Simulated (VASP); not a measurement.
**PtS: single point with r2SCAN+U**

The system is PtS.

```xyz
2
Lattice="0.0000 2.8954 2.8954 2.8954 0.0000 2.8954 2.8954 2.8954 0.0000" Properties=species:S:1:pos:R:3 pbc="T T T"
Pt    0.0000    0.0000    0.0000
S     1.4477    1.4477    1.4477
```

The cell comes from a database or a generator and needn't be the stable form of this composition.

| Property | Result |
| --- | --- |
| Program | VASP 6.6.1 |
| Task | single point |
| Functional | r2SCAN |
| Potentials or basis | VASP PAW PBE potentials, release 64 (Pt, S) |
| Cutoff | 520 eV |
| k mesh | 6 × 6 × 6 |
| Occupations | gaussian, width 0.05 eV |
| Spin | collinear spin, zero start |
| Starting moments | [0.0, 0.0] μB |
| Hubbard terms | Pt d U = 8 eV |

The pressure is -19.1 GPa, the band gap on the k mesh is none (metal or under the smearing width) and the net moment is 0.00 μB per cell. The valence electrons inside the program's atomic spheres are Pt 9.60; S 3.47.

Levels at points of the mesh, in eV from the Fermi level:
Spin up:
```tsv
k point	band 4	band 5	band 6	band 7	band 8	band 9	band 10	band 11	band 12	band 13
(0.00, 0.00, 0.00)	-5.34	-3.85	-3.85	1.78	1.78	1.78	1.98	8.42	8.42	8.42
(0.50, 0.00, 0.00)	-4.52	-3.56	-3.56	-2.57	0.58	0.58	4.13	8.53	9.01	9.01
(0.50, 0.50, 0.00)	-4.22	-3.54	-2.74	-2.60	-0.97	-0.97	5.67	5.89	10.01	12.70
```
Spin down:
```tsv
k point	band 5	band 6	band 7	band 8	band 9	band 10	band 11	band 12
(0.00, 0.00, 0.00)	-3.85	-3.85	1.78	1.78	1.78	1.98	8.42	8.42
(0.50, 0.00, 0.00)	-3.56	-3.56	-2.57	0.58	0.58	4.13	8.53	9.01
(0.50, 0.50, 0.00)	-3.54	-2.74	-2.60	-0.97	-0.97	5.67	5.89	10.01
```

Eigenvalues of the final occupation matrices:
| site | spin | trace | eigenvalues |
| --- | --- | --- | --- |
| site 1 d | 1 | 4.45 | 0.85 0.85 0.85 0.95 0.95 |
| site 1 d | 2 | 4.45 | 0.85 0.85 0.85 0.95 0.95 |

Wall time 75 s on 1 thread of Intel(R) Xeon(R) Platinum 8559C (Emerald Rapids) (shared host), peak memory 0.2 GiB.

Caveat: the PAW data sets were made with another functional, which shifts forces and pressure a little. The run has no spin-orbit coupling, so splittings on Pt are missing.
